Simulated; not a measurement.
Runs of the program on WC. Symmetry: Cmmm, No. 65, orthorhombic system. The conventional cell has a = 3.281 Å, b = 4.236 Å, c = 4.309 Å, α = 90.00°, β = 90.00°, γ = 90.00°. Around W (site symmetry mmm) lie 4 W at 2.68 Å and 8 C at 2.71 to 3.02 Å. C (site symmetry mmm) is surrounded by 4 C at 2.68 Å and 8 W at 2.71 to 3.02 Å. The cell was built by a generator and needn't be a form met in nature.

```csv
task,level,spin,cell,k mesh,cutoff (eV),points for each segment of the path,gap on the mesh (eV),pressure (GPa),relaxed volume (Å³/atom)
relaxation of cell and atoms,PBEsol,off,relaxed,10 × 10 × 6,420,-,none,0.0,(a)
band structure,PBEsol,off,as given,10 × 10 × 6,420,14,none,-37.9,-
relaxation of cell and atoms,LDA,off,relaxed,10 × 10 × 6,420,-,none,0.0,11.13
band structure,LDA,"SOC, no magnetisation",as given,7 × 7 × 5,420,14,none,-39.5,-
band structure,r2SCAN,"SOC, no magnetisation",as given,7 × 7 × 5,500,14,none,-34.0,-
```

Alike in all rows: potentials or basis built-in PAW; smearing fermi-dirac 0.05 eV.

Problem. Fill in the values left out.

Solution. (a) 11.32.

Caveats: the PAW data sets come from PBE, with cores solved anew for the run's functional, which leaves a small shift of forces and pressure; the pressure on the cell as given is tens of GPa (some runs); the volume moved by over 15 % (some runs); the plane-wave basis is chosen anew once the cell has moved, so the energies of steps on either side of that aren't comparable (some runs); spin-orbit coupling is left out, which moves the levels of the heavy elements (some runs).

A k mesh can miss the band edges, and rows without SOC leave out spin-orbit coupling on W.

A gap of «none» marks a metal or a gap under the smearing width.

Runs at the PBE level aren't shown here.

Wall-clock times with 2 atoms in the input: PBEsol band structure, 2.6 s; LDA band structure with spin-orbit coupling, 9.4 s; r2SCAN band structure with spin-orbit coupling, 20 s; LDA cell relaxation, 28 s; PBEsol cell relaxation, 29 s. They ran on 2 threads of Arm Neoverse V1 or Arm Neoverse V2. Launch command: `dft run input.yaml --threads 2 --pin off --max-ram 5632MiB --backend cpu --events-out ev --progress --plain --runs-dir out`. This isn't a like-for-like benchmark. The hosts were shared, so the times are rough. The program was a development build.
